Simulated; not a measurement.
## 4 guesses for Dy3Hf and where they end

The calculation used DFT PBE, scalar-relativistic, plane waves, PAW, and for the lanthanide a 4f-in-core norm-conserving potential. All cells share a 630 eV cutoff and Γ-centred k meshes spaced at most about 0.3 Å⁻¹ (about 0.25 or finer for metals, 2π included). No spin polarisation in the final relaxations.

Each guess was relaxed in cell and atoms at zero pressure, within the symmetry of its start. All energies are static (0 K, no zero-point motion). Coordination counts all near atoms (those within 1.25 times the shortest distance at each site; a plus sign parts nearer from farther groups).

| guess | made from | start group | V start (Å³/atom) | end group | V end (Å³/atom) | coordination at the end | gap on mesh (eV) | E over the lowest end (meV/atom) |
| --- | --- | --- | --- | --- | --- | --- | --- | --- |
| 1 | Ti3Ir type | Pm-3n | 26.6 | Pm-3n (A15) | 29.0 | Dy 2+12, Hf 12 | 0 | 297 |
| 2 | SmAg3 type | Fm-3m | 23.0 | ? | ? | ? | ? | ? |
| 3 | Ca3Pb type | Pm-3m | 30.2 | Pm-3m (Cu3Au (L1_2)) | 28.0 | Dy 12, Hf 12 | 0 | 26 |
| 4 | YHg3 type | P6_3/mmc | 20.8 | P6_3/mmc (Ni3Sn (D0_19)) | 28.6 | Dy 12, Hf 12 | 0 | 0 |

Guess 2 as it starts:

```
CELL_PARAMETERS angstrom
0.00000 3.58418 3.58418
3.58418 0.00000 3.58418
3.58418 3.58418 0.00000
ATOMIC_POSITIONS crystal
Dy 0.25000 0.25000 0.25000
Dy 0.75000 0.75000 0.75000
Dy 0.50000 0.50000 0.50000
Hf 0.00000 0.00000 0.00000
```

Task: Fill in the missing row: what does this guess relax into, and where does it rank?

Result: It ends in the BiF3 (D0_3) type, space group Fm-3m (No. 225), with a = 7.675 Å, 28.3 Å³/atom and no gap. It lies 175 meV/atom over the lowest end, above guess 3 and below guess 1. Counting all near atoms, this end has Dy 8+6, Hf 8+6 and the lowest (guess 4) has Dy 12, Hf 12.

```
Dy Hf
1.0
     0.00000    3.83769    3.83769
     3.83769    0.00000    3.83769
     3.83769    3.83769    0.00000
Dy Hf
3 1
Direct
  0.25000 0.25000 0.25000
  0.75000 0.75000 0.75000
  0.50000 0.50000 0.50000
  0.00000 0.00000 0.00000
```

The zero of energy is the elements' standard structures at the same level; no fitted shifts are applied.

Task: Is the lowest end bound against the elements?

Result: No: its formation energy is +0.10 eV/atom. It can't be a ground state, since the elements alone are lower.

These runs have no spin–orbit coupling, which can matter for Hf. A magnetic state wasn't ruled out in cells without spin, among them P6_3/mmc, Fm-3m, Pm-3n. Cells relaxed within their symmetry can be saddle points. A lower structure may well exist outside this small set. Some types were kept out of the candidates beforehand, so the set may lack a known form.

The lanthanide is trivalent by construction, without f bands, f moments or other valences. The reference runs of the other elements, and any phases without the lanthanide, used 420 eV, which shifts energies against them by under 10 meV/atom. The lanthanide's reference is the lowest of its hcp, dhcp and fcc cells.

Cost: 4 of the runs behind this (PBE cell relaxation; inputs of 4 to 8 atoms) took 2.1 to 13 min of wall time each, on one thread of Intel Xeon at 2.5 GHz (Skylake/Cascade Lake). Launch command: `dft run input.yaml --threads 1 --pin off --max-ram 2560MiB --backend cpu --events-out ev --progress --plain --runs-dir out`. The hosts were shared with other jobs. The program was a development build.
